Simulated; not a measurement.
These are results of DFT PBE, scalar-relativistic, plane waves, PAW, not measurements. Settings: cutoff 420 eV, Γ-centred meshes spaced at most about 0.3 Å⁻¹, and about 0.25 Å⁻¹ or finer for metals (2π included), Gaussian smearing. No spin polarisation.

Each guess is relaxed in cell and atoms at zero pressure, on a coarse mesh first where it starts far from rest and then on a converged one. The steps can't lower the symmetry of the start, but it can rise. Energies are static (0 K, no zero-point motion).

Two unrelaxed guesses for Zr2SeS2:

A.

```cif
data_structure
_symmetry_space_group_name_H-M 'I4/mmm'
_symmetry_Int_Tables_number 139
_cell_length_a 4.0320
_cell_length_b 4.0320
_cell_length_c 12.7039
_cell_angle_alpha 90.000
_cell_angle_beta 90.000
_cell_angle_gamma 90.000
_cell_volume 206.53
loop_
_atom_site_label
_atom_site_type_symbol
_atom_site_symmetry_multiplicity
_atom_site_Wyckoff_symbol
_atom_site_fract_x
_atom_site_fract_y
_atom_site_fract_z
_atom_site_occupancy
Zr1 Zr 4 d 0.50000 0.00000 0.25000 1
Se1 Se 2 a 0.00000 0.00000 0.00000 1
S1 S 4 e 0.00000 0.00000 0.36000 1
```

B.

```cif
data_structure
_symmetry_space_group_name_H-M 'P-6m2'
_symmetry_Int_Tables_number 187
_cell_length_a 4.2096
_cell_length_b 4.2096
_cell_length_c 8.2318
_cell_angle_alpha 90.000
_cell_angle_beta 90.000
_cell_angle_gamma 120.000
_cell_volume 126.33
loop_
_atom_site_label
_atom_site_type_symbol
_atom_site_symmetry_multiplicity
_atom_site_Wyckoff_symbol
_atom_site_fract_x
_atom_site_fract_y
_atom_site_fract_z
_atom_site_occupancy
Zr1 Zr 2 g 0.00000 0.00000 0.70553 1
Se1 Se 1 e 0.66667 0.33333 0.00000 1
S1 S 1 f 0.66667 0.33333 0.50000 1
S2 S 1 c 0.33333 0.66667 0.00000 1
```

Problem. Where do they end, and which end is lower?

Solution. A ends lower, by 0.69 eV/atom. A: I4/mmm at 20.7 Å³/atom → I4/mmm at 21.2 Å³/atom; B: P-6m2 at 25.3 Å³/atom → P-6m2 at 20.7 Å³/atom. Counting S or Se atoms around Zr (for each partner element, those within 1.25 times its shortest distance or 1.15 times the sum of covalent radii, where it is the nearest in units of that sum or under 1.3; a plus sign parts groups by distance over the sum of covalent radii), the end of A has Zr 4+4 and the end of B has Zr 9. End of A. Conventional cell: a = 4.673 Å, c = 9.695 Å. Zr has 4 S at 2.53 Å, 4 Zr at 3.30 Å and 4 Se at 3.37 Å; Se has 8 Zr at 3.37 Å, 2 S at 3.39 Å and 8 S at 3.61 Å; around S lie 4 Zr at 2.53 Å, 1 S at 2.91 Å, 1 Se at 3.39 Å and 4 Se at 3.61 Å. End of B. Conventional cell: a = 4.344 Å, c = 6.320 Å. Around Zr lie 1 Zr at 2.84 Å, 3 Se at 2.88 Å, 6 S at 2.88–3.05 Å and 1 Zr at 3.48 Å; Se is surrounded by 3 S at 2.51 Å, 6 Zr at 2.88 Å and 2 S at 3.16 Å; S on its first site has 6 Zr at 3.05 Å and 2 Se at 3.16 Å; 1 more site not described.

Ends held by symmetry can be saddle points. Neither end is the lowest form computed: that has space group P-6m2 (No. 187) and lies 199 meV/atom below the better end. Some types were kept out of the candidates beforehand, so the set may lack a known form.
